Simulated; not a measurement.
# What a trial cell of BaHg relaxes into

Level of theory: DFT PBE, scalar-relativistic, plane waves, PAW. Cutoff 420 eV, Γ-centred k mesh, Gaussian smearing, no spin polarisation in the final step.

BaHg was placed on the CuPt (L1_1) structure type (R-3m, No. 166), with Ba in place of Cu, Hg in place of Pt, at a guessed volume.

```
Ba Hg
1.0
     1.86814    1.07857    5.95038
    -1.86814    1.07857    5.95038
     0.00000   -2.15715    5.95038
Ba Hg
1 1
Direct
  0.00000 0.00000 0.00000
  0.50000 0.50000 0.50000
```

Cell and atoms relax at zero pressure; the relaxation can't lower the symmetry of the start.

Formation energies are uncorrected and refer to the elements' standard structures at the same level.

**Question.** Which crystal results?

**Answer.** It ends in Fm-3m (No. 225). The result has the rock salt structure. Conventional cell: a = 7.090 Å. Ba is coordinated by 6 Hg at 3.55 Å; around Hg lie 6 Ba at 3.55 Å.

```xyz
2
Lattice="0.0000 3.5452 3.5452 3.5452 0.0000 3.5452 3.5452 3.5452 0.0000" Properties=species:S:1:pos:R:3 pbc="T T T"
Ba    0.0000    0.0000    0.0000
Hg    3.5452    3.5452    3.5452
```

**Question.** What are its volume, energy, density and gap?

**Answer.** The volume per atom is 44.56 Å³. The density is 6.30 g/cm³. The energy over the elements is -0.42 eV/atom. The gap on the 12×12×12 mesh is 0 eV (a metal).

The final run used a 12×12×12 mesh on its 2-atom cell and 0.10 eV smearing. The k mesh leaves about 4 meV/atom of noise in metals. Spin–orbit coupling is left out. A structure relaxed within its symmetry needn't be a true minimum.

Cost: 3 runs of about 13 core-minutes in all, on Intel Xeon Platinum 8488C (Sapphire Rapids) (shared hosts).